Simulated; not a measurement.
```
CELL_PARAMETERS angstrom
0.00000 2.93000 2.93000
2.93000 0.00000 2.93000
2.93000 2.93000 0.00000
ATOMIC_POSITIONS crystal
Bi 0.00000 0.00000 0.00000
F 0.25000 0.25000 0.25000
F 0.50000 0.50000 0.50000
F 0.75000 0.75000 0.75000
```

```
orbitals            : PBE
datasets            : all-electron datasets in plane waves (scalar-relativistic, Gaussian nuclei)
k mesh              : 4×4×4
empty bands         : 324
response cutoff     : 200 eV
wave cutoff         : 3630 eV
frequencies         : plasmon pole, fitted at 0 and 26.69i eV
q → 0 term          : analytic weight of Carrier, Rohra and Görling
band sums           : cut at the band count
spin-orbit coupling : off
```

Program: an electronic-structure code. The Kohn-Sham gap (from k = (0.25, -0.5, -0.25) to k = (0, 0.25, 0.25)) is 3.82 eV and the electronic dielectric constant on this mesh 4.6.

Q: By how much does G0W0 change the gap?

A: By +1.43 eV, to 5.25 eV. The valence edge moves by -0.86 eV (Z = 0.76) and the conduction edge by +0.57 eV (Z = 0.84).

The cell is a model at fixed atoms and needn't be the relaxed known crystal. Points k are given in fractions of the reciprocal vectors. The mesh is coarse, so these are values at the stated settings, not converged ones. Band sums or response are cut, so the gap isn't at its basis limit. The gap is read on the mesh, and the crystal's band edges can lie off it. Meshes this coarse can overestimate the dielectric constant by a tenth and more.
